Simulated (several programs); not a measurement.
**Many methods on one cell: ZnFBr (Janus 2H monolayer)**

ZnFBr (Janus 2H monolayer), relaxed with r2SCAN in the unnamed code, was computed with several methods. In-plane lattice: a = 3.369 Å, b = 3.369 Å, γ = 120.0°; thickness between the outer nuclei 2.75 Å. Around Zn lie 3 F at 2.20 Å and 3 Br at 2.59 Å; around F lie 3 Zn at 2.20 Å; around Br lie 3 Zn at 2.59 Å. These are computed values for a spin-unpolarised cell that may be hypothetical; none is a measurement.

```cif
data_structure
_symmetry_space_group_name_H-M 'P 1'
_symmetry_Int_Tables_number 1
_cell_length_a 3.3689
_cell_length_b 3.3689
_cell_length_c 28.9512
_cell_angle_alpha 90.000
_cell_angle_beta 90.000
_cell_angle_gamma 120.000
_cell_volume 284.56
loop_
_atom_site_label
_atom_site_type_symbol
_atom_site_fract_x
_atom_site_fract_y
_atom_site_fract_z
_atom_site_occupancy
Zn1 Zn 0.33333 0.66667 0.31861 1
F1 F 0.66667 0.33333 0.35445 1
Br1 Br 0.66667 0.33333 0.25954 1
```
Two periodic directions, a and b.

Gaps and times are for a single point on this cell. Times are rough, from shared hosts (Arm Neoverse V1; Intel Xeon Platinum 8375C CPU @ 2.90GHz), and each method has its own mesh and cell size. PM6 (MOPAC), PM7 (MOPAC), GFN1-xTB (tblite), GFN2-xTB (tblite) treat a cluster of cells at its zone centre, which samples few k points: where these miss a band edge, the gap comes out too large for that reason alone. Gaps from k meshes are read at a limited set of points (mesh, symmetry points, PBE's band edges), so each method's own least gap may be somewhat smaller. xTB and the PM methods were fitted mostly to molecules, and can miss a solid's gap by electronvolts. Minimal bases can be far off for gaps. Times of the plane-wave rungs are withheld (a dash), since they come from other jobs, hosts and meshes; the meshes of hybrids and Hartree-Fock don't converge their gaps to the digits shown. GLLB-SC's gap includes the derivative discontinuity. d marks a direct gap, i an indirect one (no mark: not told apart), a dash a value that wasn't computed or didn't pass its checks.

```json
{"method": "PM7 (MOPAC)", "kind": "semi-empirical", "gap (eV)": "6.17", "atoms computed": "cluster", "processor time": "–"}
{"method": "PM6 (MOPAC)", "kind": "semi-empirical", "gap (eV)": "4.53", "atoms computed": "cluster", "processor time": "–"}
{"method": "GFN1-xTB (tblite)", "kind": "tight binding", "gap (eV)": "1.80", "atoms computed": "cluster", "processor time": "–"}
{"method": "GFN2-xTB (tblite)", "kind": "tight binding", "gap (eV)": "3.43", "atoms computed": "cluster", "processor time": "–"}
{"method": "light PBE (260 eV, its own mesh)", "kind": "light plane-wave", "gap (eV)": "1.26 d", "atoms computed": "3", "processor time": "3.5 s"}
{"method": "PBE/single zeta (GPAW)", "kind": "small basis", "gap (eV)": "1.25 d", "atoms computed": "3", "processor time": "–"}
{"method": "PBE", "kind": "semilocal", "gap (eV)": "1.24 d", "atoms computed": "3", "processor time": "–"}
{"method": "LDA", "kind": "semilocal", "gap (eV)": "1.04 d", "atoms computed": "3", "processor time": "–"}
{"method": "r2SCAN", "kind": "semilocal", "gap (eV)": "1.68 d", "atoms computed": "3", "processor time": "–"}
{"method": "GLLB-SC (GPAW)", "kind": "model potential", "gap (eV)": "2.64", "atoms computed": "3", "processor time": "–"}
{"method": "PBE+SOC", "kind": "semilocal", "gap (eV)": "1.06 d", "atoms computed": "3", "processor time": "–"}
{"method": "PBE0", "kind": "hybrid", "gap (eV)": "3.13 d", "atoms computed": "3", "processor time": "–"}
{"method": "HSE06", "kind": "hybrid", "gap (eV)": "2.42 d", "atoms computed": "3", "processor time": "–"}
{"method": "r2SCANh", "kind": "hybrid", "gap (eV)": "2.36 d", "atoms computed": "3", "processor time": "–"}
{"method": "r2SCAN0", "kind": "hybrid", "gap (eV)": "3.40 d", "atoms computed": "3", "processor time": "–"}
{"method": "HSE06+SOC", "kind": "hybrid", "gap (eV)": "2.21 d", "atoms computed": "3", "processor time": "–"}
```

Against HSE06 (2.42 eV) the nearest gap at the points sampled is that of r2SCANh (-0.06 eV) and the farthest that of PM7 (MOPAC) (+3.75 eV). HSE06 is only a yardstick of convenience, and nearness to it can be luck.

Only the rows marked +SOC include spin-orbit coupling.
